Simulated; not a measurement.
The calculation used an electronic-structure code, DFT PBE, scalar-relativistic, plane waves, PAW. All cells share a 420 eV cutoff and Γ-centred k meshes spaced at most about 0.3 Å⁻¹ (2π included). No spin polarisation in the final relaxations.

Temperature and zero-point effects are left out.

Two forms of AlIn₃N₄ were relaxed alike.

A.

```cif
data_structure
_symmetry_space_group_name_H-M 'P-4m2'
_symmetry_Int_Tables_number 115
_cell_length_a 3.4433
_cell_length_b 3.4433
_cell_length_c 9.8056
_cell_angle_alpha 90.000
_cell_angle_beta 90.000
_cell_angle_gamma 90.000
_cell_volume 116.26
loop_
_atom_site_label
_atom_site_type_symbol
_atom_site_symmetry_multiplicity
_atom_site_Wyckoff_symbol
_atom_site_fract_x
_atom_site_fract_y
_atom_site_fract_z
_atom_site_occupancy
Al1 Al 1 c 0.50000 0.50000 0.50000 1
In1 In 2 e 0.00000 0.00000 0.73149 1
In2 In 1 b 0.50000 0.50000 0.00000 1
N1 N 2 g 0.50000 0.00000 0.13418 1
N2 N 2 g 0.00000 0.50000 0.40445 1
```

B.

```cif
data_structure
_symmetry_space_group_name_H-M 'Cmmm'
_symmetry_Int_Tables_number 65
_cell_length_a 6.4640
_cell_length_b 9.1499
_cell_length_c 3.2342
_cell_angle_alpha 90.000
_cell_angle_beta 90.000
_cell_angle_gamma 90.000
_cell_volume 191.29
loop_
_atom_site_label
_atom_site_type_symbol
_atom_site_symmetry_multiplicity
_atom_site_Wyckoff_symbol
_atom_site_fract_x
_atom_site_fract_y
_atom_site_fract_z
_atom_site_occupancy
Al1 Al 2 a 0.00000 0.00000 0.00000 1
In1 In 2 b 0.50000 0.00000 0.00000 1
In2 In 4 f 0.25000 0.75000 0.50000 1
N1 N 4 i 0.50000 0.72964 0.00000 1
N2 N 4 h 0.76555 0.00000 0.50000 1
```

Task: Which form is favoured at zero pressure, and by what margin per atom?

Result: A is lower, by 274 meV/atom. A has Al and In ordered on zinc blende sites, space group P-4m2 (No. 115), 14.5 Å³/atom and a gap of 0.16 eV on its mesh; B has Al and In ordered on rock salt sites, space group Cmmm (No. 65), 12.0 Å³/atom and a gap of 0.29 eV. Counting N atoms around Al and In (those within 1.25 times the shortest such distance or 1.15 times the sum of covalent radii), A has Al 4, In 4 and B has Al 6, In 6. The lower one is the more open, so pressure narrows the difference. In A, Al has 4 N at 1.96 Å; In on a site of symmetry 2mm has 4 N at 2.17–2.18 Å; N on its first site has 4 In at 2.17 Å; 2 more sites not described. In B, around Al lie 6 N at 2.10–2.22 Å; In on a site of symmetry mmm has 6 N at 2.36–2.47 Å; around N on a site of symmetry m2m lie 1 Al at 2.10 Å, 4 In at 2.29 Å and 1 In at 2.47 Å; 2 more sites not described. Both come from invented guesses. A third cell relaxed alike, in P-43m, lies 12 meV/atom below the lower of the two.

Kohn–Sham gaps at this level usually fall short of measured ones. Cells relaxed within their symmetry can be saddle points.

Run times: 3 of the runs behind this (PBE cell relaxation; inputs of 8 atoms) took 13 s to 1.7 min of wall time each, on one thread of AMD EPYC 9R45 (Zen 5). Launch command: `dft run input.yaml --threads 1 --pin off --max-ram 2560MiB --backend cpu --events-out ev --progress --plain --runs-dir out`. The hosts were shared with other jobs. The program was a development build.
